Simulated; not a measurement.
# Calculated ¹¹⁵In nuclear quadrupole resonance for InP₃ under strain

Cell: an entry of the Crystallography Open Database (COD), relaxed with PBE at fixed cell and then changed (z compressed by 3 %, ions relaxed).

```
CELL_PARAMETERS angstrom
3.72450 2.15034 3.19615
-3.72450 2.15034 3.19615
0.00000 -4.30068 3.19615
ATOMIC_POSITIONS crystal
In 0.27792 0.27792 0.27792
In 0.72208 0.72208 0.72208
P 0.79364 0.23856 0.79364
P 0.79364 0.79364 0.23856
P 0.23856 0.79364 0.79364
P 0.20636 0.76144 0.20636
P 0.76144 0.20636 0.20636
P 0.20636 0.20636 0.76144
```

Sites (sets of like atoms) are named by element and the number of their first atom in this list.

Level of theory: DFT, PBE, plane waves and PAW, scalar-relativistic, 420 eV cutoff, Γ-centred 9×9×9 k-points, Fermi–Dirac smearing 0.05 eV.

¹¹⁵In: I = 9/2, Q = 772.0 mb (year-2017 value). Static lattice, zero field.

Task: The simulated lines lie at 4.60, 9.21, 13.8, 18.4 MHz. What are |C_Q|, η and |V_zz| at In?

Result: For I = 9/2 and η = 0 the lines are |C_Q|/24 times 1, 2, 3 and 4; η shifts the lowest up most. Here |C_Q| = 110 MHz, η = 0.00 and |V_zz| = 5.92 × 10²¹ V/m². The calculation gives V_zz positive; the lines don't show the sign. The site has 6 P at 2.62–2.85 Å.

An axis of threefold or higher order runs through In, so V_zz lies along it and η is zero.

The run finds no gap above 0.1 eV (a metal, or nearly one), so the gradients can move by 10 % or more with the k-mesh. Without spin–orbit coupling (the program notes it for In) the gradients can shift by some per cent, and by up to a factor of two, as the program warns.

The relaxation (5 steps) took 74 s of wall time (68 s of CPU time) and 0.74 GiB at its peak, on 1 thread of Intel Xeon Platinum 8488C (Sapphire Rapids) (x86_64; 16 cores open to the job, memory cap 3.0 GiB, no GPU), a shared host with a load of 0.3 a core.
